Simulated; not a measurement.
A run of the program is set up as follows.

Contents of input.yaml:

```yaml
crystal:
  lattice:
    - [3.41938516, 0.0, 0.0]
    - [0.0, 3.41938516, 0.0]
    - [0.0, 0.0, 3.41938516]
  atoms:
    - { symbol: Zn, position: [0.0, 0.0, 0.0] }
    - { symbol: P, position: [0.5, 0.5, 0.5] }
hamiltonian:
  xc: pbesol
  pseudopotentials: { kind: paw }
kpoints:
  mp_grid: { grid: [8, 8, 8] }
  band_path:
    path:
      - [[0.0, 0.0, 0.0], [0.0, 0.5, 0.0], [0.5, 0.5, 0.0], [0.0, 0.0, 0.0], [0.5, 0.5, 0.5], [0.0, 0.5, 0.0]]
      - [[0.5, 0.5, 0.0], [0.5, 0.5, 0.5]]
    npoints: 14
scf:
  occupations: { method: fermi_dirac, width: 0.05 }
  n_extra_bands: 6
output:
  forces: true
  stress: true
  eigenvalues: true
  fatbands: false
```

Potentials or basis: built-in PAW.

Command:

```bash
$ dft run input.yaml --threads 2 --pin off --max-ram 5632MiB --backend cpu --events-out ev --progress --plain --runs-dir out
```

**Question.** Estimate the band gap on the k mesh.

**Answer.** None (metal or under the smearing width).

**Question.** What does it give for the pressure?

**Answer.** -14.8 GPa.

Levels at the corners of the path, in eV from the Fermi level:
```tsv
point	band 6	band 7	band 8	band 9	band 10	band 11	band 12	band 13
Γ	-6.61	-0.26	-0.14	-0.14	-0.14	5.47	5.47	10.73
X	-6.60	-5.73	1.22	1.22	3.86	4.37	6.24	6.24
M	-6.26	-3.94	-3.94	-1.96	1.66	7.82	7.82	8.34
Γ	-6.61	-0.26	-0.14	-0.14	-0.14	5.47	5.47	10.73
R	-6.51	-1.68	-1.68	-1.68	1.04	1.22	1.22	1.22
X	-6.60	-5.73	1.22	1.22	3.86	4.37	6.24	6.24
M	-6.26	-3.94	-3.94	-1.96	1.66	7.82	7.82	8.34
R	-6.51	-1.68	-1.68	-1.68	1.04	1.22	1.22	1.22
```

Caveat: the PAW data sets come from PBE, with cores solved anew for the run's functional, which leaves a small shift of forces and pressure.

Timing: the PBEsol band structure behind this (2 atoms in its input) needed 1.3 s on 2 threads of Arm Neoverse V2, with a peak memory of 0.28 GiB. The host was shared, so the time is rough. The program was a development build.
